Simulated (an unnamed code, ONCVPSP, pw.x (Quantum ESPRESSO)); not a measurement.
## Equation-of-state test of one ONCV potential (silicon)

silicon, optimised norm-conserving Vanderbilt (ONCV), made with ONCVPSP 4.0.1 (PBEsol, scalar-relativistic). Core [Ne], reference 3s1 3p3. Waves: 3s: rc 1.95 bohr, ncon 4, nbas 8, qcut 3 1/bohr, 1 projector; 3p: rc 2.00 bohr, ncon 4, nbas 8, qcut 3.6 1/bohr, 1 projector; d scattering state at 0.12 Ha: rc 1.65 bohr, ncon 4, nbas 9, qcut 6.1 1/bohr, 2 projectors, debl 4 Ha. Local part: polynomial inside 1.15 bohr (lpopt 5, dvloc0 4 Ha). Core correction: polynomial model core, fcfact 0.5.

Atomic tests: cutoffs needed: 21 Ha and 43 Ha (the cutoffs (Ha) at which the residual kinetic energy of the hardest occupied pseudo-wave falls to 1 and 0.1 mHa per electron) The cutoffs count occupied waves only; projector 2 of the d channel, the hardest unoccupied one, needs 66 Ha at the loose tolerance.; ghost test: no bound ghost flagged; no localised positive-energy state flagged; largest excitation error: +87 meV (all-electron minus pseudo) for 3s1 3p0, out of 4 test configurations.

Crystal test: fcc Si in pw.x 7.5, no spin, 15³ k-points, Fermi–Dirac smearing 0.01 Ry, cutoffs 100/400 Ry. The reference is all-electron LAPW (unnamed code) with the same functional, mesh and smearing; V0 and B0 come from Birch–Murnaghan fits to the pressures at five volumes. Errors are pseudo minus all-electron; Δ is the rms difference of the E(V) curves that follow from these fits, minima aligned, over ±6 % about the mean V0. Mesh and smearing are coarse, so the numbers serve the comparison and aren't converged zero-temperature values; the lattice is a test structure that the element need not adopt.

All-electron: a0 = 3.832 Å (V0 = 14.07 Å³/atom), B0 = 91.1 GPa.

**Question.** How far does the potential miss the all-electron equation of state?

**Answer.** mean pressure error (GPa): -1.03; a0 (Å): 3.818; a0 error (%): -0.37; B0 error (%): +1.3; Δ (meV/atom): 3.1.

```tsv
V (Å³/atom)	P all-electron (GPa)	P pseudo (GPa)
13.301	5.73	4.54
13.651	2.91	1.81
14.001	0.43	-0.59
14.351	-1.75	-2.69
14.701	-3.67	-4.55
```

**Question.** At the middle volume, how do free energy and pressure move when the wave cutoff is lowered (ecutrho kept at four times it)?

**Answer.**

```
cutoff (Ry)  shift of F (meV/atom)  shift of P (GPa)
         45                  +37.3             -0.66
         60                  +27.6             -0.08
         80                  +10.8             -0.65
```

The run at the middle volume (120 k-points, 5 iterations) took about 10 s on one core of a shared host (Intel(R) Xeon(R) 6975P-C, 192 threads, 1488 GiB, load 98).
